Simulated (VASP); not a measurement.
# Ge (P6_3/mmc) in VASP: further runs

The runs below take Ge through single point, with LDA, PBEsol.

Program: VASP 6.6.1. These are calculated values, not measurements. Logs are shortened: lines on timing, memory, paths and dates and some standing lists are left out, and cuts for length are marked.

**1. The crystal as given**

The structure is hexagonal, space group P6_3/mmc (No. 194). The conventional cell has a = 3.986 Å, b = 3.986 Å, c = 6.577 Å, α = 90.00°, β = 90.00°, γ = 120.00°. Ge (site symmetry 3m) has 4 Ge at 2.44 to 2.46 Å as nearest neighbours.

This isn't the form of Ge at room conditions, which is diamond.

**2. Single point, LDA, non-collinear spin, zero start, spin-orbit coupling**

Contents of INCAR:

```
  ALGO = Normal
  EDIFF = 1E-7
  ENCUT = 520
  GGA_COMPAT = False
  ISIF = 2
  ISMEAR = 0
  LASPH = True
  LCHARG = False
  LNONCOLLINEAR = True
  LORBIT = 11
  LREAL = False
  LSORBIT = True
  LWAVE = False
  MAGMOM = 0 0 0 0 0 0 0 0 0 0 0 0
  NBANDS = 70
  NELM = 100
  PREC = Accurate
  SIGMA = 0.02
```

Contents of KPOINTS:

```
k-points
0
Gamma
  10 10 6
```

Contents of POSCAR:

```
Ge
1.0
    3.9855000000      0.0000000000      0.0000000000
   -1.9927500000      3.4515442468      0.0000000000
    0.0000000000      0.0000000000      6.5772000000
Ge
4
Direct
    0.3333333333      0.6666666667      0.0628000000
    0.6666666667      0.3333333333      0.5628000000
    0.6666666667      0.3333333333      0.9372000000
    0.3333333333      0.6666666667      0.4372000000
```

Potentials or basis: VASP PAW LDA potentials, release 64 (Ge_d).

Command:

```bash
> cat potpaw_LDA.64/Ge_d/POTCAR > POTCAR
> mpirun -np 1 vasp_ncl > vasp.out
```

OUTCAR:

```text
EDIFF = 1E-7
   ENCUT = 520
   ISIF = 2
   ISMEAR = 0
   LASPH = True
   LNONCOLLINEAR = True
   LORBIT = 11
   LREAL = False
   LSORBIT = True
   NELM = 100
   PREC = Accurate

 ion  position               nearest neighbor table
   1  0.333  0.667  0.063-   3 2.44   3 2.44   3 2.44   4 2.46
   2  0.667  0.333  0.563-   4 2.44   4 2.44   4 2.44   3 2.46
   3  0.667  0.333  0.937-   1 2.44   1 2.44   1 2.44   2 2.46
   4  0.333  0.667  0.437-   2 2.44   2 2.44   2 2.44   1 2.46

  LATTYP: Found a hexagonal cell.
 ALAT       =     3.9855000000
 C/A-ratio  =     1.6502822732

  Lattice vectors:

 A1 = (   3.9855000000,   0.0000000000,   0.0000000000)
 A2 = (  -1.9927500000,   3.4515442468,   0.0000000000)
 A3 = (   0.0000000000,   0.0000000000,   6.5772000000)

Analysis of symmetry for initial positions (statically):
=====================================================================
 Subroutine PRICEL returns:
 Original cell was already a primitive cell.

 Routine SETGRP: Setting up the symmetry group for a
 hexagonal supercell.

 Subroutine GETGRP returns: Found 24 space group operations
 (whereof 12 operations were pure point group operations)
 out of a pool of 24 trial point group operations.

The static configuration has the point symmetry D_3d.
 The point group associated with its full space group is D_6h.

Analysis of symmetry for dynamics (positions and initial velocities):
=====================================================================
 Subroutine PRICEL returns:
 Original cell was already a primitive cell.

 Routine SETGRP: Setting up the symmetry group for a
 hexagonal supercell.

 Subroutine GETGRP returns: Found 24 space group operations
 (whereof 12 operations were pure point group operations)
 out of a pool of 24 trial point group operations.

The dynamic configuration has the point symmetry D_3d.
 The point group associated with its full space group is D_6h.

Analysis of structural, dynamic, and magnetic symmetry:
=====================================================================
 Subroutine PRICEL returns:
 Original cell was already a primitive cell.

 Routine SETGRP: Setting up the symmetry group for a
 hexagonal supercell.

 Subroutine GETGRP returns: Found 24 space group operations
 (whereof 12 operations were pure point group operations)
 out of a pool of 24 trial point group operations.

The overall configuration has the point symmetry D_3d.
 The point group associated with its full space group is D_6h.

 Subroutine INISYM returns: Found 24 space group operations
 (whereof 12 operations are pure point group operations),
 and found     1 'primitive' translations

----------------------------------------------------------------------------------------

                                     Primitive cell

  volume of cell :      90.4768

  direct lattice vectors                    reciprocal lattice vectors
     3.985500000  0.000000000  0.000000000     0.250909547  0.144862695  0.000000000
    -1.992750000  3.451544247  0.000000000     0.000000000  0.289725389  0.000000000
     0.000000000  0.000000000  6.577200000     0.000000000  0.000000000  0.152040382

  length of vectors
     3.985500000  3.985500000  6.577200000     0.289725389  0.289725389  0.152040382

  position of ions in fractional coordinates (direct lattice)
     0.333333333  0.666666667  0.062800000
     0.666666667  0.333333333  0.562800000
     0.666666667  0.333333333  0.937200000
     0.333333333  0.666666667  0.437200000

  ion indices of the primitive-cell ions
   primitive index   ion index
                 1           1
                 2           2
                 3           3
                 4           4

----------------------------------------------------------------------------------------

 KPOINTS: k-points

Automatic generation of k-mesh.
 Grid dimensions read from file:
 generate k-points for:   10   10    6

 Generating k-lattice:

  Cartesian coordinates                     Fractional coordinates (reciprocal lattice)
     0.025090955  0.014486269  0.000000000     0.100000000  0.000000000  0.000000000
     0.000000000  0.028972539  0.000000000     0.000000000  0.100000000  0.000000000
     0.000000000  0.000000000  0.025340064     0.000000000  0.000000000  0.166666667

  Length of vectors
     0.028972539  0.028972539  0.025340064

  Shift w.r.t. Gamma in fractional coordinates (k-lattice)
[... 42 lines left out ...]
 SYSTEM =  unknown system
   PREC   = accura    normal or accurate (medium, high low for compatibility)
   ISTART =      0    job   : 0-new  1-cont  2-samecut
   ICHARG =      2    charge: 1-file 2-atom 10-const
   ISPIN  =      1    spin polarized calculation?
   LNONCOLLINEAR =      T non collinear calculations
   LSORBIT =      T    spin-orbit coupling
   LASPH  =      T    aspherical Exc in radial PAW
   ENCUT  =  520.0 eV  38.22 Ry    6.18 a.u.   7.41  7.41 12.23*2*pi/ulx,y,z
   NELM   =    100;   NELMIN=  2; NELMDL= -5     # of ELM steps
   EDIFF  = 0.1E-06   stopping-criterion for ELM
   LREAL  =      F    real-space projection
   EDIFFG = 0.1E-05   stopping-criterion for IOM
   NSW    =      0    number of steps for IOM
   IBRION =     -1    ionic relax: 0-MD 1-quasi-New 2-CG
   NFREE  =      0    steps in history (QN), initial steepest desc. (CG)
   ISIF   =      2    stress and relaxation
   ISYM   =      2    0-nonsym 1-usesym 2-fastsym
   POTIM  = 0.5000    time-step for ionic-motion
   TEBEG  =    0.0;   TEEND  =   0.0 temperature during run
   PSTRESS=    0.0 pullay stress
   NELECT =      56.0000    total number of electrons
   NUPDOWN=      -1.0000    fix difference up-down
   EMIN   =  10.00;   EMAX   =-10.00  energy-range for DOS
   EFERMI =   0.00;   METHOD = LEGACY
   ISMEAR =     0;   SIGMA  =   0.02  broadening in eV -4-tet -1-fermi 0-gaus
   EFERMI_NEDOS =   21; number of points for ismear=-14 and -15
   IALGO  =     38    algorithm
   IMIX   =      4    mixing-type and parameters
     AMIX     =   0.40;   BMIX     =  1.00
     AMIX_MAG =   1.60;   BMIX_MAG =  1.00
  volume/ion in A,a.u.               =      22.62       152.64
  Fermi-wavevector in a.u.,A,eV,Ry     =   1.395163  2.636477 26.483480  1.946481
  Thomas-Fermi vector in A             =   2.518642
   LORBIT       =     11    0 simple, 1 ext, 2 COOP (PROOUT), +10 PAW based schemes
   GGA     = CA    functional components
   LHFCALC =     F    Hartree Fock is set to
   AEXX    =    0.0000 exact exchange contribution
   IVDW    =     0    specifies the selected vdW correction
   LEPSILON=     F    determine dielectric tensor
   LRPA    =     F    only Hartree local field effects (RPA)
 Gauss-broadening in eV      SIGMA  =   0.02
  energy-cutoff  :      520.00
  volume of cell :       90.48
 maximum number of plane-waves:      4944
 NGX is ok and might be reduce to    30
   NGX = 15   NGY = 15   NGZ = 25

 number of electron      56.0000000 magnetization       0.0000000      0.0000000      0.0000000

 number of electron      56.0000054 magnetization      -0.0000000      0.0000000      0.0000000

 number of electron      56.0000054 magnetization      -0.0000000      0.0000000     -0.0000000

 number of electron      56.0000054 magnetization      -0.0000000     -0.0000000     -0.0000000

 Free energy of the ion-electron system (eV)
  ---------------------------------------------------
  ext. energy  EPLUGINS =         0.00000000
  ---------------------------------------------------
  free energy    TOTEN  =       -20.74889135 eV

  energy without entropy =      -20.74889133  energy(sigma->0) =      -20.74889134

 E-fermi :   4.7647     XC(G=0): -10.2881

 val. band max:        4.7028045036   @ k =   0.0000   0.0000   0.1667
 cond. band min:       4.8229921542   @ k =   0.0000   0.0000   0.1667
 fundamental gap:      0.1201876506
 Fermi energy:         4.7646554999

 k-point     1 :       0.0000    0.0000    0.0000
  band No.  band energies     occupation
      1     -20.4921      1.00000
      2     -20.4921      1.00000
      3     -20.4815      1.00000
      4     -20.4815      1.00000
      5     -20.4798      1.00000
      6     -20.4798      1.00000
[... 1693 lines left out ...]
     67      10.2692      0.00000
     68      10.2692      0.00000

 [... further k-points ...]

 [bands above 68 left out]

------------------------ aborting loop because EDIFF is reached ----------------------------------------

  FORCE on cell =-STRESS in cart. coord.  units (eV):
  Direction    XX          YY          ZZ          XY          YZ          ZX
  --------------------------------------------------------------------------------------
  -------------------------------------------------------------------------------------
  Total       -0.6774481     -0.6774481     -0.7613464      0.0000000      0.0000000      0.0000000
  in kB      -11.9963550    -11.9963550    -13.4820396      0.0000000      0.0000000      0.0000000
  external PRESSURE =     -12.4915832 kB  Pullay stress =       0.0000000 kB

 VOLUME and BASIS-vectors are now :
 -----------------------------------------------------------------------------
  energy-cutoff  :      520.00
  volume of cell :       90.48
      direct lattice vectors                 reciprocal lattice vectors
     3.985500000  0.000000000  0.000000000     0.250909547  0.144862695  0.000000000
    -1.992750000  3.451544247  0.000000000     0.000000000  0.289725389  0.000000000
     0.000000000  0.000000000  6.577200000     0.000000000  0.000000000  0.152040382

 POSITION                                       TOTAL-FORCE (eV/Angst)
 -----------------------------------------------------------------------------------
     -0.00000      2.30103      0.41305         0.000000      0.000000      0.004319
      1.99275      1.15051      3.70165        -0.000000     -0.000000      0.004319
      1.99275      1.15051      6.16415         0.000000     -0.000000     -0.004319
     -0.00000      2.30103      2.87555        -0.000000      0.000000     -0.004319
 -----------------------------------------------------------------------------------
    total drift:                               -0.000000      0.000000     -0.000000

  FREE ENERGIE OF THE ION-ELECTRON SYSTEM (eV)
  ---------------------------------------------------
  free  energy   TOTEN  =       -20.7488913496 eV

  energy  without entropy=      -20.7488913339  energy(sigma->0) =      -20.74889134

 Spin-Orbit-Coupling matrix elements

 Ion:    1  E_soc:     -0.0192145
 l=   1
     0.0000000    -0.0022052    -0.0023200
    -0.0022052     0.0000000    -0.0022052
    -0.0023200    -0.0022052     0.0000000
 l=   2
     0.0000000    -0.0001919     0.0000000    -0.0001919    -0.0007662
    -0.0001919     0.0000000    -0.0005755    -0.0001921    -0.0001919
     0.0000000    -0.0005755     0.0000000    -0.0005755     0.0000000
    -0.0001919    -0.0001921    -0.0005755     0.0000000    -0.0001919
    -0.0007662    -0.0001919     0.0000000    -0.0001919     0.0000000
 l=   3
     0.0000000     0.0000000     0.0000000     0.0000000     0.0000000     0.0000000     0.0000000
     0.0000000     0.0000000     0.0000000     0.0000000     0.0000000     0.0000000     0.0000000
     0.0000000     0.0000000     0.0000000     0.0000000     0.0000000     0.0000000     0.0000000
     0.0000000     0.0000000     0.0000000     0.0000000     0.0000000     0.0000000     0.0000000
[... 49 lines left out ...]
 l=   2
     0.0000000    -0.0001919     0.0000000    -0.0001919    -0.0007662
    -0.0001919     0.0000000    -0.0005755    -0.0001921    -0.0001919
     0.0000000    -0.0005755     0.0000000    -0.0005755     0.0000000
    -0.0001919    -0.0001921    -0.0005755     0.0000000    -0.0001919
    -0.0007662    -0.0001919     0.0000000    -0.0001919     0.0000000
 l=   3
     0.0000000     0.0000000     0.0000000     0.0000000     0.0000000     0.0000000     0.0000000
     0.0000000     0.0000000     0.0000000     0.0000000     0.0000000     0.0000000     0.0000000
     0.0000000     0.0000000     0.0000000     0.0000000     0.0000000     0.0000000     0.0000000
     0.0000000     0.0000000     0.0000000     0.0000000     0.0000000     0.0000000     0.0000000
     0.0000000     0.0000000     0.0000000     0.0000000     0.0000000     0.0000000     0.0000000
     0.0000000     0.0000000     0.0000000     0.0000000     0.0000000     0.0000000     0.0000000
     0.0000000     0.0000000     0.0000000     0.0000000     0.0000000     0.0000000     0.0000000

 total charge

# of ion       s       p       d       tot
------------------------------------------
    1        1.139   1.265  10.023  12.427
    2        1.139   1.265  10.023  12.427
    3        1.139   1.265  10.023  12.427
    4        1.139   1.265  10.023  12.427
--------------------------------------------------
tot          4.556   5.061  40.093  49.709

 magnetization (x)

# of ion       s       p       d       tot
------------------------------------------
    1       -0.000  -0.000   0.000  -0.000
    2        0.000   0.000   0.000   0.000
    3       -0.000  -0.000   0.000  -0.000
    4        0.000   0.000   0.000   0.000
--------------------------------------------------
tot         -0.000  -0.000   0.000  -0.000

 magnetization (y)

# of ion       s       p       d       tot
------------------------------------------
    1        0.000   0.000   0.000   0.000
    2        0.000   0.000  -0.000  -0.000
    3        0.000   0.000  -0.000   0.000
    4       -0.000   0.000   0.000  -0.000
--------------------------------------------------
tot          0.000   0.000  -0.000  -0.000

 magnetization (z)

# of ion       s       p       d       tot
------------------------------------------
    1        0.000   0.000   0.000   0.000
    2        0.000   0.000   0.000   0.000
    3        0.000   0.000   0.000   0.000
    4        0.000   0.000   0.000   0.000
--------------------------------------------------
tot          0.000   0.000   0.000   0.000
```

It took 8.7 min on 1 thread of Intel Xeon Platinum 8488C (Sapphire Rapids), shared host; peak memory 0.58 GiB.

What came out:

* Free energy: -20.7489 eV
* Pressure: -1.2 GPa
* Largest force: 0.004 eV/Å
* Net moment: 0.00 μB per cell
* Valence electrons inside the program's atomic spheres: Ge 12.43

Forces in eV/Å, atoms in the order of the input:
```
Ge   0.000  0.000  0.004
Ge   0.000  0.000  0.004
Ge   0.000  0.000 -0.004
Ge   0.000  0.000 -0.004
```

Moments on the atoms (μB; x, y, z):
```
Ge  0.00 0.00 0.00
Ge  0.00 0.00 0.00
Ge  0.00 0.00 0.00
Ge  0.00 0.00 0.00
```

**3. Single point, PBEsol, non-collinear spin, zero start, spin-orbit coupling**

Changes to INCAR since step 2:

```diff
@@ -3,2 +3,3 @@
   ENCUT = 520
+  GGA = PS
   GGA_COMPAT = False
```

KPOINTS is that of step 2.

POSCAR is that of step 2.

Potentials or basis: VASP PAW PBE potentials, release 64 (Ge_d).

Command:

```bash
> cat potpaw_PBE.64/Ge_d/POTCAR > POTCAR
> mpirun -np 1 vasp_ncl > vasp.out
```

OUTCAR:

```text
EDIFF = 1E-7
   ENCUT = 520
   GGA = PS
   ISIF = 2
   ISMEAR = 0
   LASPH = True
   LNONCOLLINEAR = True
   LORBIT = 11
   LREAL = False
   LSORBIT = True
   NELM = 100
   PREC = Accurate

 ion  position               nearest neighbor table
   1  0.333  0.667  0.063-   3 2.44   3 2.44   3 2.44   4 2.46
   2  0.667  0.333  0.563-   4 2.44   4 2.44   4 2.44   3 2.46
   3  0.667  0.333  0.937-   1 2.44   1 2.44   1 2.44   2 2.46
   4  0.333  0.667  0.437-   2 2.44   2 2.44   2 2.44   1 2.46

  LATTYP: Found a hexagonal cell.
 ALAT       =     3.9855000000
 C/A-ratio  =     1.6502822732

  Lattice vectors:

 A1 = (   3.9855000000,   0.0000000000,   0.0000000000)
 A2 = (  -1.9927500000,   3.4515442468,   0.0000000000)
 A3 = (   0.0000000000,   0.0000000000,   6.5772000000)

Analysis of symmetry for initial positions (statically):
=====================================================================
 Subroutine PRICEL returns:
 Original cell was already a primitive cell.

 Routine SETGRP: Setting up the symmetry group for a
[... 1956 lines left out ...]
 l=   3
     0.0000000     0.0000000     0.0000000     0.0000000     0.0000000     0.0000000     0.0000000
     0.0000000     0.0000000     0.0000000     0.0000000     0.0000000     0.0000000     0.0000000
     0.0000000     0.0000000     0.0000000     0.0000000     0.0000000     0.0000000     0.0000000
     0.0000000     0.0000000     0.0000000     0.0000000     0.0000000     0.0000000     0.0000000
[... 49 lines left out ...]
 l=   2
     0.0000000    -0.0001906     0.0000000    -0.0001906    -0.0007620
    -0.0001906     0.0000000    -0.0005715    -0.0001905    -0.0001906
     0.0000000    -0.0005715     0.0000000    -0.0005715     0.0000000
    -0.0001906    -0.0001905    -0.0005715     0.0000000    -0.0001906
    -0.0007620    -0.0001906     0.0000000    -0.0001906     0.0000000
 l=   3
     0.0000000     0.0000000     0.0000000     0.0000000     0.0000000     0.0000000     0.0000000
     0.0000000     0.0000000     0.0000000     0.0000000     0.0000000     0.0000000     0.0000000
     0.0000000     0.0000000     0.0000000     0.0000000     0.0000000     0.0000000     0.0000000
     0.0000000     0.0000000     0.0000000     0.0000000     0.0000000     0.0000000     0.0000000
     0.0000000     0.0000000     0.0000000     0.0000000     0.0000000     0.0000000     0.0000000
     0.0000000     0.0000000     0.0000000     0.0000000     0.0000000     0.0000000     0.0000000
     0.0000000     0.0000000     0.0000000     0.0000000     0.0000000     0.0000000     0.0000000

 total charge

# of ion       s       p       d       tot
------------------------------------------
    1        1.126   1.261  10.025  12.411
    2        1.126   1.261  10.025  12.411
    3        1.126   1.261  10.025  12.411
    4        1.126   1.261  10.025  12.411
--------------------------------------------------
tot          4.505   5.042  40.098  49.645

 magnetization (x)

# of ion       s       p       d       tot
------------------------------------------
    1        0.000  -0.000  -0.000  -0.000
    2        0.000   0.000   0.000   0.000
    3       -0.000  -0.000  -0.000  -0.000
    4        0.000   0.000   0.000   0.000
--------------------------------------------------
tot         -0.000  -0.000  -0.000  -0.000

 magnetization (y)

# of ion       s       p       d       tot
------------------------------------------
    1        0.000   0.000   0.000   0.000
    2        0.000   0.000   0.000   0.000
    3       -0.000   0.000   0.000  -0.000
    4        0.000   0.000   0.000   0.000
--------------------------------------------------
tot          0.000   0.000   0.000   0.000

 magnetization (z)

# of ion       s       p       d       tot
------------------------------------------
    1        0.000   0.000   0.000   0.000
    2        0.000   0.000   0.000   0.000
    3        0.000   0.000   0.000   0.000
    4        0.000   0.000   0.000   0.000
--------------------------------------------------
tot          0.000   0.000   0.000   0.000
```

stdout:

```text
POSCAR found type information on POSCAR Ge
 POSCAR found :  1 types and       4 ions
 scaLAPACK will be used
 -----------------------------------------------------------------------------
|                                                                             |
|                                                                             |
|     You enforced a specific xc type in the INCAR file but a different       |
|     I HOPE YOU KNOW WHAT YOU ARE DOING!                                     |
|                                                                             |
 -----------------------------------------------------------------------------

 LDA part: xc-table for (Slater+PW92), standard interpolation
 POSCAR, INCAR and KPOINTS ok, starting setup
 FFT: planning ... GRIDC
 FFT: planning ... GRID_SOFT
 FFT: planning ... GRID
 WAVECAR not read
 entering main loop
```

It took 9.7 min on 1 thread of Intel Xeon Platinum 8488C (Sapphire Rapids), shared host; peak memory 0.65 GiB.

What came out:

* Free energy: -19.7180 eV
* Pressure: 0.5 GPa
* Largest force: 0.008 eV/Å
* Net moment: 0.00 μB per cell
* Valence electrons inside the program's atomic spheres: Ge 12.41

Forces on the atoms (eV/Å):
```
Ge   0.000  0.000  0.008
Ge   0.000  0.000  0.008
Ge   0.000  0.000 -0.008
Ge   0.000  0.000 -0.008
```

Stress tensor (GPa, compression positive):
```
0.57 0.00 0.00
0.00 0.57 0.00
0.00 0.00 0.36
```

Moments on the atoms (μB; x, y, z):
```
Ge  0.00 0.00 0.00
Ge  0.00 0.00 0.00
Ge  0.00 0.00 0.00
Ge  0.00 0.00 0.00
```

Caveat: the PAW data sets were made with another functional, which shifts forces and pressure a little.
